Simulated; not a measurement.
**What a trial cell of Cu₃Pt relaxes into**

Level of theory: DFT PBE, scalar-relativistic, plane waves, PAW. Cutoff 420 eV, Γ-centred k mesh, Gaussian smearing, no spin polarisation in the final step.

Cu₃Pt was placed on the A15 structure type (Pm-3n, No. 223), with Pt in place of Si, Cu in place of Cr, at a guessed volume.

```yaml
crystal:
  lattice:
    - [4.70381, 0.00000, 0.00000]
    - [0.00000, 4.70381, 0.00000]
    - [0.00000, 0.00000, 4.70381]
  atoms:
    - { symbol: Cu, position: [0.00000, 0.50000, 0.25000] }
    - { symbol: Cu, position: [0.00000, 0.50000, 0.75000] }
    - { symbol: Cu, position: [0.25000, 0.00000, 0.50000] }
    - { symbol: Cu, position: [0.75000, 0.00000, 0.50000] }
    - { symbol: Cu, position: [0.50000, 0.75000, 0.00000] }
    - { symbol: Cu, position: [0.50000, 0.25000, 0.00000] }
    - { symbol: Pt, position: [0.00000, 0.00000, 0.00000] }
    - { symbol: Pt, position: [0.50000, 0.50000, 0.50000] }
```

Cell and atoms relax at zero pressure; the relaxation can't lower the symmetry of the start.

Energies over the elements count from the elements' standard structures at the same level, with no empirical corrections.

Q: What does it relax into?

A: It keeps Pm-3n (No. 223). The result has the A15 structure. Conventional cell: a = 4.737 Å. Cu is coordinated by 2 Cu at 2.37 Å, 4 Pt at 2.65 Å and 8 Cu at 2.90 Å; Pt is coordinated by 12 Cu at 2.65 Å.

Space group Pm-3n (No. 223). a = 4.737 Å, b = 4.737 Å, c = 4.737 Å, α = 90.00°, β = 90.00°, γ = 90.00°
| atom | site | symmetry | x | y | z |
| --- | --- | --- | --- | --- | --- |
| Cu | 6c | -4m.2 | 0.0000 | 0.5000 | 0.2500 |
| Pt | 2a | m-3. | 0.0000 | 0.0000 | 0.0000 |

Q: What are its volume, energy, density and gap?

A: The volume per atom is 13.29 Å³. The density is 12.05 g/cm³, the energy over the elements is -0.03 eV/atom and the gap on the 8×8×8 mesh is 0 eV (a metal).

The final run used a 8×8×8 mesh on its 8-atom cell and 0.10 eV smearing. For metals, differences of a few meV/atom aren't resolved. Spin–orbit coupling is left out. Symmetry constrained the relaxation, so the result can be a saddle point.

Cost: 2 runs of about 1.6 core-minutes in all, on Arm Neoverse V2 (shared hosts).